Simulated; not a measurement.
The calculation used DFT PBE, scalar-relativistic, plane waves, PAW. Several structures of Sc5S from a search were relaxed, and the powder pattern of one of them was computed from 10° to 70° in 2θ (λ = 1.5406 Å).

Cu Kα1 powder pattern (kinematic, no thermal factors).
```
2θ (°)  relative intensity
 12.86                   2
 30.36                  36
 31.07                   2
 32.51                  14
 33.09                  14
 36.25                 100
 39.25                   7
 40.31                   8
 45.08                  12
 46.14                   1
 50.41                   7
 53.95                  25
 56.24                   2
 62.50                  13
 63.17                   4
 64.42                  10
 64.77                   2
 66.74                  14
 68.72                   7
 69.19                   2
 69.45                   1
```

**Question.** Which structure gives it?
A. Space group P4/mmm (No. 123), tetragonal, a = 3.314 Å, c = 12.025 Å. Around Sc on a site of symmetry 4mm lie 12 Sc at 3.20–3.31 Å and 1 S at 3.70 Å; Sc on a second site of symmetry 4mm has 4 S at 2.80 Å and 9 Sc at 3.05–3.31 Å; S is surrounded by 8 Sc at 2.80 Å, 4 S at 3.31 Å and 2 Sc at 3.70 Å; 1 more site not described.
B. Space group P-3m1 (No. 164), trigonal, a = 3.408 Å, c = 13.779 Å. Sc on a site of symmetry 3m has 3 S at 2.55 Å and 9 Sc at 3.31–3.41 Å; Sc on a second site of symmetry 3m is surrounded by 12 Sc at 3.27–3.41 Å; S is surrounded by 6 Sc at 2.55 Å; 1 more site not described.
C. Space group P-6m2 (No. 187), hexagonal, a = 3.396 Å, c = 13.761 Å. Sc on a site of symmetry 3m has 3 S at 2.61 Å and 10 Sc at 3.27–3.44 Å; Sc on a second site of symmetry 3m has 12 Sc at 3.21–3.40 Å; S has 6 Sc at 2.61 Å; 1 more site not described.

**Answer.** C. Its strongest line, at 2θ = 36.25°, has d = λ/(2 sin θ) = 2.476 Å and is the (1 0 3) reflection of the conventional P-6m2 cell with a = 3.396 Å, c = 13.761 Å. The others have their strongest lines at 33.0° (P-3m1); 35.1° (P4/mmm). In energy it is level with the lowest of those shown within the noise.

These are computed cells and needn't be stable.

Run times: 3 of the runs behind this (PBE cell relaxation; inputs of 6 atoms) took 76 to 80 s of wall time each, on one thread of Intel Xeon Platinum 8488C (Sapphire Rapids). Launch command: `dft run input.yaml --threads 1 --pin off --max-ram 2560MiB --backend cpu --events-out ev --progress --plain --runs-dir out`. The hosts were shared, so the times are rough. The program was a development build.
